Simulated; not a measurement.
Level of theory: DFT PBE, scalar-relativistic, plane waves, PAW. Cutoff 420 eV, Γ-centred meshes of about 0.25 Å⁻¹ or finer for metals and 0.3 Å⁻¹ for insulators (2π included), Gaussian smearing. No spin polarisation.

A search over trial structures of Nb2SnSe gave this relaxed cell.

```xyz
4
Lattice="3.3804 0.0000 0.0000 -1.6902 2.9275 0.0000 0.0000 0.0000 7.7982" Properties=species:S:1:pos:R:3 pbc="T T T"
Nb    0.0000    1.9517    5.6533
Nb    0.0000    1.9517    2.1449
Sn    1.6902    0.9758    0.0000
Se    0.0000    0.0000    3.8991
```

Problem. Is this structure dynamically stable?

Solution. As far as tested, yes. The phonons on a 3×3×1 q mesh of the computed 4-atom cell show no imaginary mode. (Phonon run: 12×12×6 k mesh, Gaussian smearing of 0.10 eV.) After random moves of the atoms it relaxes back. The optical modes at Γ run from 116 to 254 cm⁻¹. Around Nb lie 3 Se at 2.62 Å, 3 Sn at 2.90 Å and 7 Nb at 3.38–3.51 Å; Sn is surrounded by 6 Nb at 2.90 Å and 6 Sn at 3.38 Å; around Se lie 6 Nb at 2.62 Å.

Phonons of metals hang on the k mesh and the smearing.

Wall-clock times, where recorded: PBE cell relaxation (4 atoms), 3 min on one thread; PBE phonon run, 14 min on 3 threads. They ran on Intel Xeon at 2.5 GHz (Skylake/Cascade Lake). This isn't a like-for-like benchmark. The hosts were shared, and the program was a development build.
